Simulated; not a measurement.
## Structures of Fe₃S: which is lowest?

Plane-wave DFT with scalar-relativistic PAW potentials, cutoff 420 eV, Γ-centred meshes chosen by cell and gap, Gaussian smearing with energies taken to zero width. Every cell was relaxed (cell and atoms) in a run of its own, within the symmetry of its start. Functional: PBE.

Relaxed structures (starts from databases or built by putting these elements on another compound's sites):
A. Pm-3m, 4 atoms in the computed cell, a = 3.668 Å; sites (symmetry × multiplicity) Fe 4/mm.m × 3, S m-3m × 1; start: built
B. Fm-3m, 4 atoms in the computed cell, a = 5.664 Å; sites (symmetry × multiplicity) Fe -43m × 8 + m-3m × 4, S m-3m × 4; start: built

Problem. Rank them by energy. Could pressure change the order?

Solution.
| structure | group | E − E(lowest) (meV/atom) | V (Å³/atom) | gap on mesh (eV) |
| --- | --- | --- | --- | --- |
| A | Pm-3m | 0.0 | 12.34 | 0.00 |
| B | Fm-3m | 76 | 11.36 | 0.00 |

A is lowest, 76 meV/atom under B. B is denser by 0.98 Å³/atom, so pressure favours it: ΔE/ΔV, with ΔE in eV and 1 eV/Å³ = 160.2 GPa, gives about 12 GPa for equal enthalpy if both cells were rigid, a rough figure since the two compress differently. Other structures may lie lower than all of these, and vibrations aren't counted.

Moments started parallel, and an antiferromagnetic order may lie lower. Magnetic cells started from one order each; another order can shift an energy by tens of meV per atom.

Time and hardware: of two timed runs behind this (PBE cell relaxation; inputs of 4 atoms), the shorter took 75 s of wall time and the longer 84 s, on one thread of Arm Neoverse V2. Launch command: `dft run input.yaml --threads 1 --pin off --max-ram 2560MiB --backend cpu --events-out ev --progress --plain --runs-dir out`. The hosts were shared, and the program was a development build.
